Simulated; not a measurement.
Level of theory: DFT PBE+D3(BJ), scalar-relativistic, plane waves, PAW. Several structures of HC2 were relaxed, and the powder pattern of one of them was computed from 10° to 70° in 2θ (λ = 1.5406 Å; lines under 1 % are left out).

Cu Kα1 powder pattern (kinematic, no thermal factors).
2θ (°) (relative intensity): 14.81 (100), 29.88 (18), 42.79 (2), 45.51 (3), 45.52 (7), 53.07 (2), 62.09 (1), 64.23 (2)

Problem. Which structure gives it?
1.

```
H C
1.0
     2.32457    0.00000    0.00000
     0.00000    2.32457    0.00000
     0.00000    0.00000    7.81954
H C
2 4
Cartesian
  0.0000 1.1623 5.2370
  1.1623 0.0000 2.5826
  0.0000 1.1623 4.1403
  1.1623 0.0000 3.6792
  0.0000 0.0000 0.0000
  1.1623 1.1623 0.0000
```

2.

```
H C
1.0
     5.96419    0.00000    0.00000
     0.00000    5.96419    0.00000
     0.00000    0.00000    1.26934
H C
1 2
Direct
  0.00000 0.00000 0.50000
  0.50000 0.00000 0.00000
  0.00000 0.50000 0.00000
```

3.

```
H C
1.0
     2.43821    0.00000    0.00000
    -1.21911    2.11155    0.00000
     0.00000    0.00000    5.97509
H C
1 2
Direct
  0.00000 0.00000 0.00000
  0.33333 0.66667 0.50000
  0.66667 0.33333 0.50000
```

Solution. 3. Its strongest line, at 2θ = 14.81°, has d = λ/(2 sin θ) = 5.975 Å and is the (0 0 1) reflection of the conventional P6/mmm cell with a = 2.438 Å, c = 5.975 Å. The others have their strongest lines at 22.7° (1); 21.0° (2).

The cells needn't be stable.
